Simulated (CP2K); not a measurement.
Runs of CP2K 2026.2 on TiO. It takes space group F-43m (No. 216, cubic). The conventional cell has a = 4.939 Å, b = 4.939 Å, c = 4.939 Å, α = 90.00°, β = 90.00°, γ = 90.00°. Ti (site symmetry -43m) is surrounded by 4 O at 2.14 Å. O (site symmetry -43m) is surrounded by 4 Ti at 2.14 Å. The cell comes from a database or a generator and needn't be the stable form of this composition.

| level | gap on the mesh (eV) | pressure (GPa) |
| --- | --- | --- |
| PBEsol | none | -25.3 |
| WC | none | -25.3 |
| LDA | none | -28.6 |
| r2SCAN | none | (a) |
| RPBE | none | -18.2 |
| HLE16 | none | -33.9 |

Alike in all rows: task band structure; potentials or basis POTENTIAL_UZH Ti GTH-PBE-q12, O GTH-PBE-q6; TZVP-MOLOPT-PBE-GTH basis; no spin polarisation; cell as given; k mesh 9 × 9 × 9; smearing fermi-dirac 0.05 eV.

Task: Estimate the missing entries.

Result: (a) -24.7.

Caveats: the potentials were made for another functional, which shifts forces and pressure; the basis of atomic orbitals isn't converged, which shifts pressures, moduli and gaps; semilocal functionals often make such compounds metallic where correlation or magnetic order opens a gap, which also shifts bond lengths; the pressure on the cell as given is tens of GPa (some runs); the potentials were made for a functional far from this one (some runs); the cell as given lies far from equilibrium (some runs).

A gap of «none» marks a metal or a gap under the smearing width.

Runs at the PBE level aren't shown here.

Wall time of the runs with 2 atoms in the input: LDA band structure, 51 s; PBEsol band structure, 54 s; WC band structure, 54 s; RPBE band structure, 60 s; HLE16 band structure, 83 s; r2SCAN band structure, 2.9 min. They ran on one thread of Arm Neoverse V1. Launch command: `OMP_NUM_THREADS=1 cp2k.psmp -i tio_bands.inp -o tio_bands.out`. The times give a sense of scale, and aren't a controlled comparison. The hosts were shared with other jobs.
